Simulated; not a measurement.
## Band gap of MoP2SeS (van der Waals superlattice) (P3m1) from density functionals to GW

Aim: the gap of MoP2SeS (van der Waals superlattice) (P3m1) at several levels of theory on one structure, with the time that each takes.

Method: density functionals, hybrids and G0W0, plane waves, PAW.

The structure was built from a prototype and need not be the compound's stable phase.

### 1. The starting structure

The structure is trigonal, space group P3m1 (No. 156). The conventional cell has a = 3.225 Å, b = 3.225 Å, c = 11.130 Å, α = 90.00°, β = 90.00°, γ = 120.00°. Nearest to Mo lie 3 S at 2.41 Å and 3 Se at 2.53 Å. Nearest to S lie 3 Mo at 2.41 Å. Nearest to Se lie 3 Mo at 2.53 Å. P has 3 P at 2.24 Å nearest. P has 3 P at 2.24 Å nearest. Farther neighbours and most contacts between anions are not listed.

The structure was relaxed with PBE-D3(BJ). At the settings of the band run the largest force is still 0.05 eV/Å. The runs that relaxed it are not among those shown.

The logs state that the PAW files were generated under PBE.

### 2. PBE on the 12×12×2 mesh

Levels along a band path and on the mesh show where this functional puts the band edges.

This step: DFT, PBE, plane waves, PAW; PAW set soft_1.

The input, input.yaml:

```yaml
crystal:
  lattice:
    - [3.2245723348, 0.0, 0.0]
    - [-1.6122861674, 2.7925615582, 0.0]
    - [0.0, 0.0, 11.1299466039]
  atoms:
    - { symbol: Mo, position: [0.3333333333, 0.6666666667, 0.3168091906] }
    - { symbol: S, position: [0.6666666667, 0.3333333333, 0.4543333109] }
    - { symbol: Se, position: [0.6666666667, 0.3333333333, 0.1635179818] }
    - { symbol: P, position: [0.6666666667, 0.3333333333, 0.8299662932] }
    - { symbol: P, position: [0.3333333333, 0.6666666667, 0.7176136603] }
kpoints:
  mp_grid: { grid: [12, 12, 2] }
  band_path:
    path:
      - [[0.0, 0.0, 0.0], [0.5, 0.0, 0.0], [0.33333333, 0.33333333, 0.0], [0.0, 0.0, 0.0], [0.0, 0.0, 0.5], [0.5, 0.0, 0.5], [0.33333333, 0.33333333, 0.5], [0.0, 0.0, 0.5]]
      - [[0.5, 0.0, 0.5], [0.5, 0.0, 0.0]]
      - [[0.33333333, 0.33333333, 0.5], [0.33333333, 0.33333333, 0.0]]
    npoints: 10
hamiltonian:
  xc: pbe
  pseudopotentials: { kind: paw, paw: { folder: soft_1 } }
scf:
  occupations: { method: fermi_dirac, width: 0.02 }
  n_extra_bands: 5
output:
  eigenvalues: true
  forces: true
  stress: true
  write_density: true
  write_potential: true
  elf: true
  volumetric_format: npy
```

Command:

```
$ dft run input.yaml --threads 3 --pin off --max-ram 92160MiB --backend cuda --events-out ev --progress --plain --runs-dir out --devices 1 --max-vram 13GiB
```

Numbers of over 12 decimals in the logs are rounded to 6 here.

The log of the run:

```text
scf.n_extra_bands = 5 over 23 filled bands (N_el = 46.0): the run solves 28 bands
GPUs: using 1 of 1 available (devices: 1).
Engine: dft, x86_64-unknown-linux-gnu
Pseudopotentials: kind: paw
Pseudopotential: Mo, paw, valence charge 14, recommended cutoff 420 eV (normal), soft_1/Mo.paw
Pseudopotential: S, paw, valence charge 6, recommended cutoff 420 eV (normal), soft_1/S.paw
Pseudopotential: Se, paw, valence charge 16, recommended cutoff 420 eV (normal), soft_1/Se.paw
Pseudopotential: P, paw, valence charge 5, recommended cutoff 420 eV (normal), soft_1/P.paw
Functional definition: PBE
  parameter kappa = 0.804
  parameter beta = 0.066725
  exchange = pbe_x(kappa = kappa, mu = beta*pi^2/3)
  correlation = pbe_c(beta = beta)
device memory: the entry about to start is reckoned to put 2.3 GiB on a device that reports 19.0 GiB free (of which the cap on the GPU budget leaves the run 13.0 GiB)
GPU FFT provider: cuFFT
GPU libraries: cuBLAS 13.8.2, cuFFT 12.4.0, cuSOLVER 12.3.4
Crystal: 5 atoms, lattice volume = 100.223 Å³
Basis set: ecut = 420 eV, 1993 PW (Γ), exchange–correlation on 48×48×150 points (8 copies of the dense FFT grid, shifted against one another)
Bands: 28, of which v1, the nominal top of the filled ones, is band 23 counted from 1 (22 counted from 0)
Symmetry: 6 space group operations
Space group: P3m1 (ITA 156), of the structure as read, at distance tolerance 4.6e-5 Å
k-points: 38 of 288 (time reversal used)
Non-local potential: Mo, projectors of the file, l = 0: 3, l = 1: 2, l = 2: 2, l = 3: 1
Non-local potential: S, projectors of the file, l = 0: 2, l = 1: 2, l = 2: 1
Non-local potential: Se, projectors of the file, l = 0: 2, l = 1: 2, l = 2: 3, l = 3: 1
Non-local potential: P, projectors of the file, l = 0: 2, l = 1: 2, l = 2: 1
PAW form: soft (Blöchl's): semilocal exchange-correlation on the pseudo side does not see the compensation charge
PAW one-centre angular grid: Mo, 590 points (default); XC on 64 Gauss nodes
PAW one-centre angular grid: S, 110 points (default); XC on 64 Gauss nodes
PAW one-centre angular grid: Se, 590 points (default); XC on 64 Gauss nodes
PAW one-centre angular grid: P, 110 points (default); XC on 64 Gauss nodes
Initial density: superposition of atomic densities (chi_scale 0.1, normalization cell), built separately for each of the 2 bonded fragments (scf.initial_density.interfragment_charge_transfer: auto; true builds it for the cell as a whole; a typed value also counts as a typed key of the start: scf.initial_density.chi_scale says what that changes, if anything)
Initial wavefunctions: pseudopotential atomic-orbital guess
GPU buffer pool allocated for 43200 grid points (all kernels)
GPU transforms: local potential and band sums: pruned to the plane-wave sphere, on 24×24×75
Functional: x = pbe(κ = 0.804, μ = 0.219515), c = pbe(β = 0.066725)
SCF iter   1: F=—  HF=-12841.755714 eV  |F-HF|=—  |Δ(HF+E_count)|=         —  Δρ=4.44e-2  dr2=4.67e0  ethr=3.10e-3  ⟨swp⟩=8.2  Hψ=5558  notcnv=0
preconditioner: auto → Resta (q_TF=auto, 2.396 Å⁻¹)  ε∞=6.8  [insulator: Δε(μ)=0.404 eV  Ē_g=8.158 eV  σ=0.020 eV  W_gap=1.00  n_scr=26 (ndim 8)  ℏωp=19.6 eV  f_vac=0.034  D(μ)=0.00/eV (n_scr^D=0)  ε∞_Penn≈6.8]
SCF iter   2: F=—  HF=-12840.979339 eV  |F-HF|=—  |Δ(HF+E_count)|=   7.76e-1  Δρ=2.40e-2  dr2=9.70e-1  ethr=3.10e-3  ⟨swp⟩=2.8  Hψ=1961  notcnv=0  defer=18
SCF iter   3: F=—  HF=-12840.763367 eV  |F-HF|=—  |Δ(HF+E_count)|=   2.16e-1  Δρ=8.21e-3  dr2=1.58e-1  ethr=2.11e-3  ⟨swp⟩=2.9  Hψ=2355  notcnv=0  defer=19
SCF iter   4: F=—  HF=-12840.739921 eV  |F-HF|=—  |Δ(HF+E_count)|=   2.34e-2  Δρ=2.36e-3  dr2=1.20e-2  ethr=3.43e-4  ⟨swp⟩=4.0  Hψ=2020  notcnv=0
SCF iter   5: F=—  HF=-12840.741220 eV  |F-HF|=—  |Δ(HF+E_count)|=   1.30e-3  Δρ=1.25e-3  dr2=2.94e-3  ethr=2.60e-5  ⟨swp⟩=3.8  Hψ=2173  notcnv=0
SCF iter   6: F=—  HF=-12840.741715 eV  |F-HF|=—  |Δ(HF+E_count)|=   4.95e-4  Δρ=7.72e-4  dr2=1.86e-3  ethr=6.40e-6  ⟨swp⟩=2.9  Hψ=2258  notcnv=0
SCF iter   7: F=—  HF=-12840.741823 eV  |F-HF|=—  |Δ(HF+E_count)|=   1.08e-4  Δρ=2.16e-4  dr2=8.33e-5  ethr=4.03e-6  ⟨swp⟩=2.2  Hψ=1459  notcnv=0
SCF iter   8: F=—  HF=-12840.741979 eV  |F-HF|=—  |Δ(HF+E_count)|=   1.57e-4  Δρ=9.14e-5  dr2=1.34e-5  ethr=1.81e-7  ⟨swp⟩=2.0  Hψ=1900  notcnv=0
SCF iter   9: F=—  HF=-12840.742004 eV  |F-HF|=—  |Δ(HF+E_count)|=   2.44e-5  Δρ=3.55e-5  dr2=2.61e-6  ethr=2.91e-8  ⟨swp⟩=2.1  Hψ=1553  notcnv=0
SCF iter  10: F=—  HF=-12840.742008 eV  |F-HF|=—  |Δ(HF+E_count)|=   3.98e-6  Δρ=1.34e-5  dr2=4.37e-7  ethr=5.67e-9  ⟨swp⟩=2.1  Hψ=1580  notcnv=0
SCF iter  11: F=-12840.742008 eV  HF=-12840.742008 eV  |F-HF|=3.06e-10  |Δ(HF+E_count)|=   3.67e-7  Δρ=4.02e-6  dr2=2.79e-8  ethr=2.17e-10  ⟨swp⟩=13.7  Hψ=9456  notcnv=0
SCF 1 converged in 11 iterations: F = -12840.742008 eV  dr2 = 2.79e-8
  Residual-converged pass: ⟨swp⟩=1.0  Hψ=1216  notcnv=0  max |occ|·‖R‖ = 7.1e-9 eV (tolerance 1.0e-8 eV)  dr2=2.79e-8  dr2_onsite=3.34e-9  max |Δocc| = 5.9e-13
[...]
device memory: the entry about to start is reckoned to put 3.2 GiB on a device that reports 28.8 GiB free (of which the cap on the GPU budget leaves the run 13.0 GiB)
NSCF: frozen V_eff on 93 k-points, pencils in batches of 32, up to order 124
SCF converged after 11 iterations
Free energy (F): -12840.742008 eV
Harris-Foulkes:  -12840.742008 eV  (|F-HF|=3.06e-10)
Internal energy: -12840.742008 eV  (E = F + TS)
E sigma→0 (E₀):  -12840.742008 eV
Fermi energy:    9.543678 eV
--- Per-component energies (eV) ---
  E_band       = -559.691870
  E_kinetic    = 776.628665
  E_local      = -7988.316143  (includes V_loc(G=0)·N_el)
  E_nonlocal   = -106.035377
  E_hartree    = 3822.875745
  E_xc         = -496.339507
  E_vxc        = -515.297677  (∫ρ·V_xc dr)
  E_paw        = -7066.548524  (= ΣΔE_a)
  E_vpaw       = -372.424018  (= ΣTr[D̂ρ^β])
  E_aug_tail   = -0.000328  (compensation charges beyond the density's cutoff)
  E_ewald      = -1783.006539
  E_smearing   = -0.000000  (= −TS)
  E_closure    = 0.000000  (closes the sum)
  Σ components = -12840.742008   (vs F -12840.742008, Δ=0.00e0)
--- Forces (eV/Å), atoms counted from 1 ---
  atom   1  Mo    -0.00000000     0.00000000    -0.02223915
  atom   2  S      0.00000000    -0.00000000    -0.00144424
  atom   3  Se    -0.00000000    -0.00000000    -0.03595110
  atom   4  P      0.00000000     0.00000000     0.00724612
  atom   5  P      0.00000000    -0.00000000     0.05228012
  max |Σ_I F_I| component: 1.08e-4 eV/Å
--- Stress (GPa, compression-positive) ---
        3.202951      -0.000000       0.000000
       -0.000000       3.202951      -0.000000
        0.000000       0.000000       3.125203
  P = ⅓ Tr σ = 3.1770 GPa (31.770 kbar)
--- Band table (eV; the first three rows and the last of 38) ---
  k-point 0: bands = [... 19 lower, 7.3666, 8.1186, 8.1186, 9.2381, 11.3504, 11.3504, 11.7336, 11.7336, ... 1 higher]
  k-point 1: bands = [... 19 lower, 8.1194, 8.1194, 8.1345, 9.0139, 11.3516, 11.3516, 11.7259, 11.7259, ... 1 higher]
  k-point 2: bands = [... 19 lower, 7.2632, 7.5137, 7.8509, 9.1085, 11.2014, 11.4109, 11.4250, 11.6815, ... 1 higher]
  k-point 37: bands = [... 19 lower, 6.2653, 6.3870, 6.4148, 8.4960, 10.0138, 10.1720, 11.2918, 11.9077, ... 1 higher]
```

It took 9.6 s on 1 × NVIDIA H100 80GB HBM3 (shared by 6 runs) with 3 threads of AMD EPYC 7R13 (Zen 3), shared host; peak memory 1 GiB; 7.2 s of CPU time.

Numbers from this step:

| Item | Value |
| --- | --- |
| pressure | 3.177 GPa |
| filled bands | 23 |
| gap | 0.6272 eV |
| valence top at | Γ |
| conduction bottom at | K |
| least direct gap | 1.350 eV |

Over mesh and path the gap is 0.627 eV, from k = Γ to k = (0.333, 0.333, 0.000). The least direct gap found is 1.350 eV, at k = (0.333, 0.333, 0.000).

### 3. PBE+SOC on the 12×12×2 mesh

This run has two-component orbitals with spin-orbit coupling.

This step: DFT, PBE with spin-orbit coupling, plane waves, PAW; PAW set soft_1.

input.yaml, the sections that differ from step 2:

```yaml
kpoints:
  mp_grid: { grid: [12, 12, 2] }
  band_path:
    path:
      - [0.0, 0.0, 0.0]
      - [0.5, 0.0, 0.0]
      - [0.33333333, 0.33333333, 0.0]
      - [0.0, 0.0, 0.5]
      - [0.5, 0.0, 0.5]
      - [0.33333333, 0.33333333, 0.5]
    npoints: 1
hamiltonian:
  xc: pbe
  pseudopotentials: { kind: paw_fr, paw: { folder: soft_1 } }
scf:
  occupations: { method: fermi_dirac, width: 0.02 }
  n_extra_bands: 10
magnetization:
  noncollinear: true
  spin_orbit: true
# crystal, output: as in step 2
```

The log of the run:

```text
[...]
GPUs: using 1 of 1 available (devices: 1).
[...]
non-collinear run that drives no moment, with spin-orbit: no starting moment large enough to seed its density (crystal.atoms[].spin), no starting occupations that ask for one, no magnetisation constraint and no magnetic field, so the semilocal B_xc is pinned to zero
[...]
GPU FFT provider: cuFFT
GPU libraries: cuBLAS 13.8.2, cuFFT 12.4.0, cuSOLVER 12.3.4
Crystal: 5 atoms, lattice volume = 100.223 Å³
Basis set: ecut = 420 eV, 1993 PW (Γ), exchange–correlation on 48×48×150 points (8 copies of the dense FFT grid, shifted against one another)
Bands: 56, of which v1, the nominal top of the filled ones, is band 46 counted from 1 (45 counted from 0)
Symmetry: 6 space group operations + 6 with time reversal
[...]
k-points: 38 of 288 (time reversal used)
[...]
atom   1  Mo    -0.00000000     0.00000000    -0.01834033
  atom   2  S      0.00000000    -0.00000000    -0.00069916
  atom   3  Se    -0.00000000    -0.00000000    -0.04076144
  atom   4  P      0.00000000     0.00000000     0.00728369
  atom   5  P      0.00000000    -0.00000000     0.05238852
  max |Σ_I F_I| component: 1.29e-4 eV/Å
--- Stress (GPa, compression-positive) ---
        3.211233       0.000000       0.000000
       -0.000000       3.211233      -0.000000
        0.000000       0.000000       3.138277
  P = ⅓ Tr σ = 3.1869 GPa (31.869 kbar)
--- Band table (eV; the first three rows and the last of 38) ---
  k-point 0: bands = [... 42 lower, 8.1439, 8.1439, 9.2432, 9.2432, 11.3028, 11.3028, 11.3853, 11.3853, ... 6 higher]
  k-point 1: bands = [... 42 lower, 8.1500, 8.1500, 9.0144, 9.0144, 11.3043, 11.3043, 11.3860, 11.3860, ... 6 higher]
  k-point 2: bands = [... 42 lower, 7.8518, 7.8521, 9.1111, 9.1146, 11.1669, 11.2040, 11.3896, 11.3968, ... 6 higher]
  k-point 37: bands = [... 42 lower, 6.4043, 6.4268, 8.4177, 8.5798, 10.0118, 10.0150, 10.1644, 10.1800, ... 6 higher]
[key lines of the parts left out:]
SCF converged after 11 iterations
Magnetization: |M| = 0.0000 μB,  M = (+0.0000, +0.0000, +0.0000) μB
Free energy (F): -12842.087383 eV
Fermi energy:    9.545657 eV
```

Wall time 14 s (1 × NVIDIA H100 80GB HBM3 (shared by 6 runs) with 3 threads); peak memory 1.2 GiB.

Numbers from this step:

| Item | Value |
| --- | --- |
| pressure | 3.187 GPa |
| gap | 0.6180 eV |
| valence top at | Γ |
| conduction bottom at | K |
| least direct gap | 1.259 eV |

Over mesh and listed points the gap is 0.618 eV, from k = Γ to k = (0.333, 0.333, 0.000). The least direct gap found is 1.259 eV, at k = (0.333, 0.333, 0.000). PBE+SOC against PBE: 0.618 − 0.627 = −0.009 eV, with the same mesh, set of files (read in its fully relativistic form for the spin-orbit run) and cutoff, and both edges at the same k points. The spin-orbit run sees mesh and listed points alone, so its gap is an upper bound: the coupling can move an edge off these points, the more so as this crystal has no centre of inversion, and the change over the zone, its sign included where it is small, is not known.

### 4. HSE06 on the 6×6×2 mesh

HSE06 mixes in a quarter of exact exchange at short range.

This step: DFT, HSE06, plane waves, PAW; PAW set soft_1.

input.yaml: that of step 3 with these lines changed.

```diff
@@ -12,3 +12,3 @@
 kpoints:
-  mp_grid: { grid: [12, 12, 2] }
+  mp_grid: { grid: [6, 6, 2] }
   band_path:
@@ -23,17 +23,8 @@
 hamiltonian:
-  xc: pbe
-  pseudopotentials: { kind: paw_fr, paw: { folder: soft_1 } }
+  xc: hse06
+  pseudopotentials: { kind: paw, paw: { folder: soft_1 } }
 scf:
-  occupations: { method: fermi_dirac, width: 0.02 }
-  n_extra_bands: 10
-magnetization:
-  noncollinear: true
-  spin_orbit: true
+  occupations: { method: fixed }
+  n_extra_bands: 5
 output:
   eigenvalues: true
-  forces: true
-  stress: true
-  write_density: true
-  write_potential: true
-  elf: true
-  volumetric_format: npy
```

The log of the run:

```text
[...]
GPUs: using 1 of 1 available (devices: 1).
[...]
davidson cushion auto → on  (no smearing: the cushion is to keep the highest requested band from converging to the state above it; pin scf.eigensolver.cushion to override)
[...]
GPU FFT provider: cuFFT
GPU libraries: cuBLAS 13.8.2, cuFFT 12.4.0, cuSOLVER 12.3.4
Crystal: 5 atoms, lattice volume = 100.223 Å³
Basis set: ecut = 420 eV, 1993 PW (Γ)
[...]
Fermi energy:    8.878586 eV
[...]
--- Band table (eV; the first three rows and the last of 14) ---
  k-point 0: bands = [... 19 lower, 6.8230, 7.7043, 7.7043, 8.8786, 11.6713, 11.6713, 12.0447, 12.0447, ... 1 higher]
  k-point 1: bands = [... 19 lower, 7.6520, 7.7051, 7.7051, 8.6115, 11.6724, 11.6724, 12.0383, 12.0383, ... 1 higher]
  k-point 2: bands = [... 19 lower, 6.7891, 6.7993, 7.0023, 8.2653, 11.0398, 11.4619, 11.4850, 11.7023, ... 1 higher]
  k-point 13: bands = [... 19 lower, 5.5095, 5.7398, 5.7732, 8.1214, 10.2568, 10.2983, 11.6239, 12.2808, ... 1 higher]
[key lines of the parts left out:]
Free energy (F): -12845.581661 eV
```

It took 28 s on 1 × NVIDIA H100 80GB HBM3 (shared by 6 runs) with 3 threads; peak memory 1.3 GiB; 39 s of CPU time.

This step gave:

| Quantity | Value |
| --- | --- |
| gap | 1.255 eV |
| valence top at | Γ |
| conduction bottom at | K |
| least direct gap | 1.997 eV |
| exact-exchange fraction | 0.25 |

Over mesh and listed points the gap is 1.255 eV, from k = Γ to k = (0.333, 0.333, 0.000). The least direct gap found is 1.997 eV, at k = (0.333, 0.333, 0.000). HSE06 against PBE: 1.255 − 0.627 = +0.628 eV. The runs also differ in mesh (12×12×2 and 6×6×2), so how much of this comes from the functional alone is not known. The program's warnings for this run: metallic iterate.

### 5. G0W0@PBE, 9×9×2 mesh, 418 empty bands, screening to 150 eV, PAW set soft_1 files

G0W0 replaces the xc potential by a self-energy built once from the orbitals of the start. Levels are corrected in the window of bands that the input names, at points of the mesh.

This step: G0W0 on PBE, plane waves, PAW; PAW set soft_1.

The input, input.yaml:

```yaml
crystal:
  lattice:
    - [3.2245723348, 0.0, 0.0]
    - [-1.6122861674, 2.7925615582, 0.0]
    - [0.0, 0.0, 11.1299466039]
  atoms:
    - { symbol: Mo, position: [0.3333333333, 0.6666666667, 0.3168091906] }
    - { symbol: S, position: [0.6666666667, 0.3333333333, 0.4543333109] }
    - { symbol: Se, position: [0.6666666667, 0.3333333333, 0.1635179818] }
    - { symbol: P, position: [0.6666666667, 0.3333333333, 0.8299662932] }
    - { symbol: P, position: [0.3333333333, 0.6666666667, 0.7176136603] }
kpoints:
  mp_grid: { grid: [9, 9, 2] }
hamiltonian:
  xc: pbe
  pseudopotentials: { kind: paw, paw: { folder: soft_1 } }
scf:
  occupations: { method: fixed }
gw:
  n_empty_bands: 418
  ecut_chi: 150.0
  qp_bands: [v2, c2]
  qp_kpoints: band_edges
  screening: { model: contour_deformation }
```

The log of the run:

```text
GPUs: using 1 of 1 available (devices: 1).
[...]
GPU FFT provider: cuFFT
GPU libraries: cuBLAS 13.8.2, cuFFT 12.4.0, cuSOLVER 12.3.4
Crystal: 5 atoms, lattice volume = 100.223 Å³
Basis set: ecut = 420 eV, 1993 PW (Γ)
Bands: 28, of which v1, the nominal top of the filled ones, is band 23 counted from 1 (22 counted from 0)
Symmetry: 6 space group operations
[...]
k-points: 24 of 162 (time reversal used)
[...]
1    25     11.3512   -13.8857    -4.3368   -18.4972  0.7293    11.6275    11.6258  root
[...]
23    22      6.4156   -16.6379     2.1254   -13.9689  0.7157     5.8659     5.8721  root
    23    23      8.4957   -18.7663     0.2893   -18.4292  0.7325     8.4479     8.4479  root
    23    24     10.0147    -7.8034    -3.7939   -11.7109  0.7639    10.1284    10.1282  root
    23    25     10.1715   -16.0958    -3.9626   -20.4258  0.7241    10.5413    10.5390  root
[key lines of the parts left out:]
SCF converged after 11 iterations
Free energy (F): -12840.739805 eV
Fermi energy:    9.238085 eV
```

Wall time 1.7 min (1 × NVIDIA H100 80GB HBM3 (shared by 6 runs) with 3 threads); peak memory 2.4 GiB; 3.1 min of CPU time.

Numbers from this step:

- bands summed: 441
- RPA ε∞ on this mesh (eigenvalues): 6.176, 13.84, 13.84
- plane waves in the screening matrix: 425
- G0W0 gap over the corrected points: 0.9799 eV
- k of the valence top: 0, 0, 0
- k of the conduction bottom: 0.3333, 0.3333, 0
- starting gap on the mesh: 0.6279 eV
- Z at the valence top: 0.7367
- Z at the conduction bottom: 0.7664
- least direct G0W0 gap over the corrected points: 1.501 eV

Over 18 of 24 irreducible mesh points the G0W0 gap is 0.980 eV, from k = Γ to k = (0.333, 0.333, 0.000). The PBE gap of this run on the mesh is 0.628 eV. The two states that bound the G0W0 gap lie that far apart at the start, so the correction of the gap is 0.980 − 0.628 = +0.352 eV.

[end of part 1 of 2]

[Paths, hosts, dates, memory and timing lines, banners, echoed tables and standing remarks are left out of the program output.]

[Logs are printed without paths, hosts, clocks, repeated set-up lines and the standing remarks that a program may print on its own settings, such as how far it seeks lower states.]

[Runs of the session that timed out or met a known fault of the program may be left out.]

[Cells called generated may have been cut or substituted from an entry of the Crystallography Open Database or the Materials Project.]

[Hosts, paths, dates, database ids (printed as entryN), source tags and the programs' standing remarks are cut or masked in the printed files.]

[Where an RPA ε∞ is given, it is that of the G0W0 mesh and is not shown converged in it. Names of k-points follow the symmetry that the program found, which can be lower than the space group named. Band edges on a path are those of the sampled points; other points can move an edge, and change direct to indirect where valleys lie close.]

[Hybrid gaps are those of their k-mesh and are not shown converged in it.]
